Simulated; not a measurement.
The calculation used DFT PBE, scalar-relativistic, plane waves, PAW. Several structures of Cd4Se from a search were relaxed, and the powder pattern of one of them was computed from 10° to 70° in 2θ (λ = 1.5406 Å).

Cu Kα1 powder pattern (kinematic, no thermal factors).
2θ (°) (relative intensity): 12.39 (4), 21.55 (14), 24.92 (35), 27.93 (7), 29.32 (71), 31.94 (33), 37.77 (22), 37.77 (3), 38.85 (100), 41.94 (53), 47.63 (3), 48.52 (16), 49.40 (1), 49.41 (21), 51.14 (4), 51.14 (3), 57.71 (24), 57.71 (2), 60.04 (2), 60.82 (17), 65.30 (3), 66.76 (1), 66.77 (8), 68.21 (6), 68.93 (11)

Question: Which structure gives it?
A.

```cif
data_structure
_symmetry_space_group_name_H-M 'I4/mmm'
_symmetry_Int_Tables_number 139
_cell_length_a 4.3045
_cell_length_b 4.3045
_cell_length_c 14.2784
_cell_angle_alpha 90.000
_cell_angle_beta 90.000
_cell_angle_gamma 90.000
_cell_volume 264.56
loop_
_atom_site_label
_atom_site_type_symbol
_atom_site_symmetry_multiplicity
_atom_site_Wyckoff_symbol
_atom_site_fract_x
_atom_site_fract_y
_atom_site_fract_z
_atom_site_occupancy
Cd1 Cd 8 g 0.00000 0.50000 0.35279 1
Se1 Se 2 a 0.00000 0.00000 0.00000 1
```

B.

```cif
data_structure
_symmetry_space_group_name_H-M 'P4/nbm:1'
_symmetry_Int_Tables_number 125
_cell_length_a 5.9576
_cell_length_b 5.9576
_cell_length_c 6.9399
_cell_angle_alpha 90.000
_cell_angle_beta 90.000
_cell_angle_gamma 90.000
_cell_volume 246.32
loop_
_atom_site_label
_atom_site_type_symbol
_atom_site_symmetry_multiplicity
_atom_site_Wyckoff_symbol
_atom_site_fract_x
_atom_site_fract_y
_atom_site_fract_z
_atom_site_occupancy
Cd1 Cd 8 m 0.32425 0.82425 0.70278 1
Se1 Se 2 a 0.00000 0.00000 0.00000 1
```

C.

```cif
data_structure
_symmetry_space_group_name_H-M 'P-3m1'
_symmetry_Int_Tables_number 164
_cell_length_a 4.1940
_cell_length_b 4.1940
_cell_length_c 8.4791
_cell_angle_alpha 90.000
_cell_angle_beta 90.000
_cell_angle_gamma 120.000
_cell_volume 129.17
loop_
_atom_site_label
_atom_site_type_symbol
_atom_site_symmetry_multiplicity
_atom_site_Wyckoff_symbol
_atom_site_fract_x
_atom_site_fract_y
_atom_site_fract_z
_atom_site_occupancy
Cd1 Cd 2 d 0.33333 0.66667 0.18775 1
Cd2 Cd 2 d 0.66667 0.33333 0.39825 1
Se1 Se 1 a 0.00000 0.00000 0.00000 1
```

Answer: A. Its strongest line, at 2θ = 38.85°, has d = λ/(2 sin θ) = 2.316 Å and is the (1 1 4) reflection of the conventional I4/mmm cell with a = 4.304 Å, c = 14.278 Å. The others have their strongest lines at 32.4° (P-3m1); 36.1° (P4/nbm). In energy it lies 69 meV/atom above the lowest of those shown.

These are computed cells and needn't be stable.

Time and hardware: 3 of the runs behind this (PBE cell relaxation; inputs of 5 to 10 atoms) took 3.4 to 8.5 min of wall time each, on one thread of Arm Neoverse V1. Launch command: `dft run input.yaml --threads 1 --pin off --max-ram 2560MiB --backend cpu --events-out ev --progress --plain --runs-dir out`. The hosts were shared with other jobs. The program was a development build.
